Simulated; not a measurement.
Theory: DFT PBE, scalar-relativistic, plane waves, PAW. Settings: cutoff 420 eV, Γ-centred meshes spaced at most about 0.3 Å⁻¹, and about 0.25 Å⁻¹ or finer for metals (2π included), Gaussian smearing. Spin is collinear in cells that carry moments; the others ran without spin or lost their moments.

All energies are static (0 K, no zero-point motion).

Two relaxed structures of Cd3NiO:

A. (parallel moments up to 0.5 μB)

```cif
data_structure
_symmetry_space_group_name_H-M 'P6/mmm'
_symmetry_Int_Tables_number 191
_cell_length_a 5.8316
_cell_length_b 5.8316
_cell_length_c 3.4619
_cell_angle_alpha 90.000
_cell_angle_beta 90.000
_cell_angle_gamma 120.000
_cell_volume 101.96
loop_
_atom_site_label
_atom_site_type_symbol
_atom_site_symmetry_multiplicity
_atom_site_Wyckoff_symbol
_atom_site_fract_x
_atom_site_fract_y
_atom_site_fract_z
_atom_site_occupancy
Cd1 Cd 3 g 0.50000 0.00000 0.50000 1
Ni1 Ni 1 b 0.00000 0.00000 0.50000 1
O1 O 1 a 0.00000 0.00000 0.00000 1
```

B. (no moments)

```cif
data_structure
_symmetry_space_group_name_H-M 'Pm-3m'
_symmetry_Int_Tables_number 221
_cell_length_a 4.5101
_cell_length_b 4.5101
_cell_length_c 4.5101
_cell_angle_alpha 90.000
_cell_angle_beta 90.000
_cell_angle_gamma 90.000
_cell_volume 91.74
loop_
_atom_site_label
_atom_site_type_symbol
_atom_site_symmetry_multiplicity
_atom_site_Wyckoff_symbol
_atom_site_fract_x
_atom_site_fract_y
_atom_site_fract_z
_atom_site_occupancy
Cd1 Cd 3 d 0.00000 0.50000 0.00000 1
Ni1 Ni 1 b 0.50000 0.50000 0.50000 1
O1 O 1 a 0.00000 0.00000 0.00000 1
```

Question: Which would you expect to be lower, and how large is the difference?

Answer: A is lower, by 273 meV/atom. A has space group P6/mmm (No. 191), 20.4 Å³/atom and no gap on its mesh; B has the antiperovskite type, space group Pm-3m (No. 221), 18.3 Å³/atom and no gap. Counting Cd or Ni atoms around O (for each partner element, those within 1.25 times its shortest distance or 1.15 times the sum of covalent radii, where it is the nearest in units of that sum or under 1.3), A has O 2 and B has O 6. Their magnetic states differ too, which can make part of the margin. The lower one is the more open, so pressure narrows the difference. Both come from invented guesses.

No Hubbard U is applied to the 3d shell of Ni. The magnetic state reached may not be the lowest. Cells relaxed within their symmetry can be saddle points. Some candidate types were left out of the draw beforehand, so a known form may be missing.
